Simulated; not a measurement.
All numbers below come from DFT PBE, scalar-relativistic, plane waves, PAW. All cells share a 420 eV cutoff and Γ-centred k meshes spaced at most about 0.3 Å⁻¹ (about 0.25 or finer for metals, 2π included). Spin is collinear in cells that carry moments; the others ran without spin or lost their moments.

All energies are static (0 K, no zero-point motion).

Two relaxed structures of CoW2:

A. (parallel moments up to 0.4 μB) Space group P6_3/mmc (No. 194), hexagonal, a = 2.752 Å, c = 13.272 Å. Co has 6 W at 2.62 Å and 6 Co at 2.75 Å; around W lie 3 Co at 2.62 Å, 6 W at 2.75 Å and 3 W at 2.94 Å.

B. (no moments) Space group P6/mmm (No. 191), hexagonal, a = 4.435 Å, c = 2.621 Å. Co has 2 Co at 2.62 Å and 12 W at 2.88 Å; W has 5 W at 2.56–2.62 Å and 6 Co at 2.88 Å.

**Question.** Which would you expect to be lower, and how large is the difference?

**Answer.** A is lower, by 0.31 eV/atom. A has the 2H molybdenite type, space group P6_3/mmc (No. 194), 14.5 Å³/atom and no gap on its mesh; B has space group P6/mmm (No. 191), 14.9 Å³/atom and no gap. Counting all near atoms (those within 1.25 times the shortest distance at each site), A has Co 12, W 12 and B has Co 14, W 11. Their magnetic states differ too, which can make part of the margin. Even the lower one lies +0.30 eV/atom against the reference forms of the elements (uncorrected), so neither is stable at this level. Both come from invented guesses.

These runs have no spin–orbit coupling, which can matter for W. A magnetic state wasn't ruled out in cells without spin, among them P6/mmm. The magnetic state reached may not be the lowest. Cells relaxed within their symmetry can be saddle points. Some types were kept out of the candidates beforehand, so the set may lack a known form.
